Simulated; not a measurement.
# Relaxing cobalt (simple cubic)

These are results of DFT, PBE, plane waves (420 eV) with PAW, scalar-relativistic, not measurements.

k-point mesh 14×14×14, Fermi-Dirac smearing 0.05 eV, starting moments 1.70 μB. Cell and atoms relax.

Starting structure:

```yaml
crystal:
  lattice:
    - [2.286848805, 0.0, 0.0]
    - [0.0, 2.286848805, 0.0]
    - [0.0, 0.0, 2.286848805]
  atoms:
    - { symbol: Co, position: [0.0, 0.0, 0.0], spin: 1.7 }
hamiltonian:
  xc: pbe
  pseudopotentials:
    kind: paw
    paw:
      Co: "pseudopotentials/Co.paw"
basis:
  ecutwfc: 420
  fft_grid_basis: typed
kpoints:
  mp_grid: { grid: [14, 14, 14], shift: [0, 0, 0] }
magnetization:
  spin_polarized: true
scf:
  occupations: { method: fermi_dirac, width: 0.05 }
relax:
  max_steps: 60
  f_tol: 0.01
  cell: {}
```

Problem. What cell does the relaxation end in?

Solution. Pm-3m (spin ignored) with a = 2.340 Å; 12.81 Å³ per atom against 11.96 at the start (7.2 %).

Problem. How much energy does the relaxation gain?

Solution. 27.7 meV per atom.

Problem. Which magnetic state does it end in?

Solution. ferromagnetic, net 1.87 μB per atom; moments 1.89 μB.

The PBE relaxation behind this needed 35 s of wall time on one thread (processor not recorded). The program was a development build.
